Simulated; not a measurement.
Level of theory: DFT PBE, scalar-relativistic, plane waves, PAW. Settings: cutoff 420 eV, Γ-centred meshes spaced at most about 0.3 Å⁻¹, and about 0.25 Å⁻¹ or finer for metals (2π included), Gaussian smearing. No spin polarisation.

Each guess is relaxed in cell and atoms at zero pressure, on a coarse mesh first where it starts far from rest and then on a converged one. The steps can't lower the symmetry of the start, but it can rise. Energies are static (0 K, no zero-point motion).

Two unrelaxed guesses for Sn3C2:

Guess 1.

```cif
data_structure
_symmetry_space_group_name_H-M 'P6/mmm'
_symmetry_Int_Tables_number 191
_cell_length_a 5.3960
_cell_length_b 5.3960
_cell_length_c 4.2541
_cell_angle_alpha 90.000
_cell_angle_beta 90.000
_cell_angle_gamma 120.000
_cell_volume 107.27
loop_
_atom_site_label
_atom_site_type_symbol
_atom_site_symmetry_multiplicity
_atom_site_Wyckoff_symbol
_atom_site_fract_x
_atom_site_fract_y
_atom_site_fract_z
_atom_site_occupancy
Sn1 Sn 3 f 0.50000 0.00000 0.00000 1
C1 C 2 e 0.00000 0.00000 0.25073 1
```

Guess 2.

```cif
data_structure
_symmetry_space_group_name_H-M 'P-4m2'
_symmetry_Int_Tables_number 115
_cell_length_a 3.9351
_cell_length_b 3.9351
_cell_length_c 8.5825
_cell_angle_alpha 90.000
_cell_angle_beta 90.000
_cell_angle_gamma 90.000
_cell_volume 132.90
loop_
_atom_site_label
_atom_site_type_symbol
_atom_site_symmetry_multiplicity
_atom_site_Wyckoff_symbol
_atom_site_fract_x
_atom_site_fract_y
_atom_site_fract_z
_atom_site_occupancy
Sn1 Sn 1 d 0.00000 0.00000 0.50000 1
Sn2 Sn 2 g 0.00000 0.50000 0.40138 1
C1 C 2 g 0.00000 0.50000 0.85741 1
```

Problem. Do they relax into the same structure? If not, which is lower?

Solution. No. Guess 1 ends lower, by 0.46 eV/atom. Guess 1: P6/mmm at 21.5 Å³/atom → P6/mmm at 21.0 Å³/atom; Guess 2: P-4m2 at 26.6 Å³/atom → P-4m2 at 17.8 Å³/atom. Counting C atoms around Sn (those within 1.25 times the shortest such distance or 1.15 times the sum of covalent radii, 1.27 where that leaves under three; a plus sign parts nearer from farther groups; the shortest distance is added where it exceeds 1.18 times the sum of covalent radii; a slash parts the counts of unlike sites), the end of guess 1 has Sn 4+4 from 3.4 Å and the end of guess 2 has Sn 4 from 3.3 Å/5. The end of guess 1 holds C–C chains (shortest 1.35 Å); in the end of guess 2 the shortest C–C distance is 3.33 Å. End of guess 1. Conventional cell: a = 6.678 Å, c = 2.715 Å. Around Sn lie 2 Sn at 2.72 Å; C is surrounded by 2 C at 1.35–1.37 Å. End of guess 2. Conventional cell: a = 3.334 Å, c = 8.004 Å. Sn on a site of symmetry -4m2 is surrounded by 4 C at 3.26 Å and 8 Sn at 3.26–3.33 Å; Sn on a site of symmetry 2mm is surrounded by 5 C at 2.36–2.41 Å and 10 Sn at 3.26–3.37 Å; C is surrounded by 5 Sn at 2.36–2.41 Å and 2 Sn at 3.26 Å.

Ends held by symmetry can be saddle points. Even the lowest of the cells shown lies +0.77 eV/atom against the elements. Some types were kept out of the candidates beforehand, so the set may lack a known form.
